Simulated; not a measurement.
RbAgBr2, ordered on the rocksalt lattice (P4/mmm) with 4 atoms a cell, relaxed with r2SCAN: 3 runs in a plane-wave code, each a construction of maximally localised Wannier functions. It is tetragonal, P4/mmm (No. 123); a = 4.518 Å, c = 6.356 Å in the conventional setting, 32.44 Å³ an atom. Around Rb lie 6 Br at 3.18–3.19 Å; around Br lie 2 Rb at 3.18 Å and 4 Ag at 3.19 Å; around Ag lie 6 Br at 3.18–3.19 Å; around Br lie 2 Ag at 3.18 Å and 4 Rb at 3.19 Å. The cell comes from a prototype generator: it can be a known phase or a hypothetical one. Spin polarisation is off.

```yaml
crystal:
  lattice:
    - [4.51799, 0.00000, 0.00000]
    - [0.00000, 4.51799, 0.00000]
    - [0.00000, 0.00000, 6.35632]
  atoms:
    - { symbol: Rb, position: [0.00000, 0.00000, 0.00000] }
    - { symbol: Br, position: [0.00000, 0.00000, 0.50000] }
    - { symbol: Ag, position: [0.50000, 0.50000, 0.50000] }
    - { symbol: Br, position: [0.50000, 0.50000, 0.00000] }
```

Windows count from the top of the filled bands; a dash means that no such window was set (without an outer window there is no disentanglement). Rows marked drawn have settings drawn at random (some not listed).

```csv
functional,SCF mesh,trial orbitals,functions,mesh,window (eV),frozen (eV),settings,Ω total (Å²),Ω invariant (Å²),largest spread (Å²),least projectability,"interpolation miss of the model's filled bands (eV, to the nearest computed level)"
PBE,4×4×4,"Ag d, Br p",11,4×4×4,–,–,chosen,15.68,15.47,2.17,0.86,0.037
r2SCAN,4×4×4,"Ag d, Br p",11,4×4×4,–,–,chosen,15.17,15.00,2.06,0.89,0.025
PBE,4×4×4,"Br s, Br p",8,4×4×4,-19.6 to +4.4,–,drawn,10.20,8.31,1.31,0.92,0.334
```

The runs are scalar-relativistic, without spin-orbit coupling.

Cost: 3 timed runs behind this (inputs of 4 atoms) took 3.7 to 7.7 s of wall time each, on 4 threads of Arm Neoverse V2. Launch command: `dft run input.yaml --threads 4 --pin off --max-ram 3686MiB --backend cpu --events-out ev --progress --plain --runs-dir out`. The hosts were shared with other jobs. The program was a development build.
